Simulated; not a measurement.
## Calculated electric field gradients for ZrN under strain

The cell is an entry of the Crystallography Open Database (COD), relaxed with PBE at fixed cell and then changed (z compressed by 2 %, ions relaxed).

```xyz
2
Lattice="0.0000 2.2842 2.2386 2.2842 0.0000 2.2386 2.2842 2.2842 0.0000" Properties=species:S:1:pos:R:3 pbc="T T T"
Zr    0.0000    0.0000    0.0000
N     2.2842    2.2842    2.2386
```

Atom numbers follow the list; atoms alike are taken as one site, whose name carries the number of the first.

All values are calculated (DFT, PBE, plane waves and PAW, scalar-relativistic, 420 eV cutoff, Γ-centred 18×18×18 k-points, Fermi–Dirac smearing 0.05 eV), not measured.

C_Q = eQV_zz/h, which is 24.18 MHz for Q = 1 b and V_zz = 10²¹ V/m²; η = (V_xx − V_yy)/V_zz. Directions are in the Cartesian axes of the cell vectors above, for the atom listed; none is given where the gradient is under 0.02 or η is above 0.95.

| site | first atom | first shell | V_zz (10²¹ V/m²) | η | direction of V_zz (x, y, z) |
| --- | --- | --- | --- | --- | --- |
| Zr | 1 | 6 N at 2.24–2.28 Å | -3.81 | 0.00 | 0.00 0.00 1.00 |
| N | 2 | 6 Zr at 2.24–2.28 Å | -0.70 | 0.00 | 0.00 0.00 1.00 |

An axis of threefold or higher order runs through Zr and N, so V_zz lies along it and η is zero.

With no gap above 0.1 eV, as in a metal, the gradients can converge slowly in k. Without spin–orbit coupling (the program notes it for Zr) the gradients can shift by some per cent, and by up to a factor of two, as the program warns. At this changed cell the PBE pressure is 10 GPa.

The run behind this (2 atoms in its input) took 9.6 s on one thread of Intel Xeon Platinum 8488C (Sapphire Rapids), with a peak memory of 0.54 GiB. Command: `dft run input.yaml --threads 1 --pin off --max-ram 3072MiB --backend cpu --events-out ev --progress --plain --runs-dir out`. The host was shared, so the time is rough. The program was a development build.
